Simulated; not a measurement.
Computed with an electronic-structure code, DFT PBE, scalar-relativistic, plane waves, PAW. Settings: cutoff 420 eV, Γ-centred meshes spaced at most about 0.3 Å⁻¹, and about 0.25 Å⁻¹ or finer for metals (2π included), Gaussian smearing. No spin polarisation.

Temperature and zero-point effects are left out.

Question: Which of these relaxed structures of SnGeTe2 is the lowest in energy?
A.

```
Sn Ge Te
1.0
     4.40293    0.00000    0.00000
     0.00000    4.40293    0.00000
     0.00000    0.00000    6.22418
Sn Ge Te
1 1 2
Direct
  0.50000 0.50000 0.50000
  0.00000 0.00000 0.00000
  0.00000 0.00000 0.50000
  0.50000 0.50000 0.00000
```

B.

```
Sn Ge Te
1.0
     2.18523    1.26164    7.38535
    -2.18523    1.26164    7.38535
     0.00000   -2.52328    7.38535
Sn Ge Te
1 1 2
Direct
  0.50059 0.50059 0.50059
  0.00066 0.00066 0.00066
  0.73306 0.73306 0.73306
  0.24469 0.24469 0.24469
```

Answer: B. The other, A, lies 30 meV/atom higher. Forms: B R3m; A P4/mmm. Counting Te atoms around Ge and Sn (those within 1.25 times the shortest such distance or 1.15 times the sum of covalent radii; a plus sign parts nearer from farther groups; the shortest distance is added where it is long for a bond): B has Sn 3+3, Ge 3+3; A has Sn 6, Ge 6 from 3.1 Å. Both come from invented guesses.

The k mesh leaves some 4 meV/atom of noise in the energy of each metallic cell. These runs have no spin–orbit coupling, which can matter for Te. Cells relaxed within their symmetry can be saddle points. Some types were kept out of the candidates beforehand, so the set may lack a known form.
